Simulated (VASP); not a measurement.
# BaTiO₃: training a machine-learned force field on the fly

BaTiO₃, P4mm (no. 99), 20 atoms in the cell. PBE, on-the-fly training of a machine-learned force field; PAW potentials Ba_sv, Ti, O (PBE set).

Ensemble: NpT.

## Input

INCAR.step1:
```
SYSTEM = BaTiO3
  ALGO = Normal
  EDIFF = 1E-5
  ENCUT = 520
  GGA = PE
  IBRION = 0
  ISIF = 3
  ISMEAR = 0
  ISYM = 0
  KPAR = 4
  LANGEVIN_GAMMA = 10 10 10
  LANGEVIN_GAMMA_L = 10
  LASPH = .True.
  LCHARG = .False.
  LREAL = Auto
  LWAVE = .False.
  MDALGO = 3
  ML_LMLFF = .True.
  ML_MODE = train
  NCORE = 2
  NELM = 60
  NSW = 2500
  PMASS = 100
  POTIM = 1.0
  PREC = Normal
  RANDOM_SEED = 417449 0 0
  SIGMA = 0.05
  TEBEG = 108
  TEEND = 468
```

INCAR.step2:
```
SYSTEM = BaTiO3
  ALGO = Normal
  EDIFF = 1E-5
  ENCUT = 520
  GGA = PE
  ISMEAR = 0
  ISYM = 0
  KPAR = 4
  LASPH = .True.
  LCHARG = .False.
  LREAL = Auto
  LWAVE = .False.
  ML_LMLFF = .True.
  ML_MODE = refit
  NCORE = 2
  NELM = 60
  PREC = Normal
  SIGMA = 0.05
```

KPOINTS:
```
k-points
0
Gamma
  2 2 3
```

POSCAR:
```
BaTiO3
1.0
    7.9996000000      0.0000000000      0.0000000000
    0.0000000000      7.9996000000      0.0000000000
    0.0000000000      0.0000000000      4.0180000000
Ba Ti O
4 4 12
Direct
    0.0000000000      0.0000000000      0.0000000000
    0.0000000000      0.5000000000      0.0000000000
    0.5000000000      0.0000000000      0.0000000000
    0.5000000000      0.5000000000      0.0000000000
    0.2500000000      0.2500000000      0.4900000000
    0.2500000000      0.7500000000      0.4900000000
    0.7500000000      0.2500000000      0.4900000000
    0.7500000000      0.7500000000      0.4900000000
    0.0000000000      0.2500000000      0.5170000000
    0.0000000000      0.7500000000      0.5170000000
    0.5000000000      0.2500000000      0.5170000000
    0.5000000000      0.7500000000      0.5170000000
    0.2500000000      0.0000000000      0.5170000000
    0.2500000000      0.5000000000      0.5170000000
    0.7500000000      0.0000000000      0.5170000000
    0.7500000000      0.5000000000      0.5170000000
    0.2500000000      0.2500000000      0.0190000000
    0.2500000000      0.7500000000      0.0190000000
    0.7500000000      0.2500000000      0.0190000000
    0.7500000000      0.7500000000      0.0190000000
```

Commands (each step's output is kept before the next begins):
```
cat potpaw_PBE.64/Ba_sv/POTCAR potpaw_PBE.64/Ti/POTCAR potpaw_PBE.64/O/POTCAR > POTCAR
cp INCAR.step1 INCAR
mpirun -np 8 vasp_std > vasp.out
cp ML_ABN ../ML_AB1
cp ML_FFN ../ML_FFB
cp ML_ABN ML_AB
cp INCAR.step2 INCAR
mpirun -np 8 vasp_std > vasp.out
cp ML_FFN ../ML_FF
```

## Result

- Force error on the training data (eV/Å): 0.0200
- Energy error on the training data (eV/atom): 0.00058
- Steps with first-principles forces: 167
- Steps in all: 2500

Stages of the training:

| From (K) | To (K) | Steps | With first-principles forces | Force error (eV/Å) |
|---|---|---|---|---|
| 108 | 468 | 2500 | 167 | 0.0267 |

The force field was trained in 2500 steps, 167 of them with a first-principles calculation.

Limits: the cell is only 4.0 Å across, so each atom moves in step with near copies of itself.

VASP 6.6.1 took 4522 s on 8 cores (Intel Xeon Platinum 8375C @ 2.90GHz (Ice Lake)), a shared host.
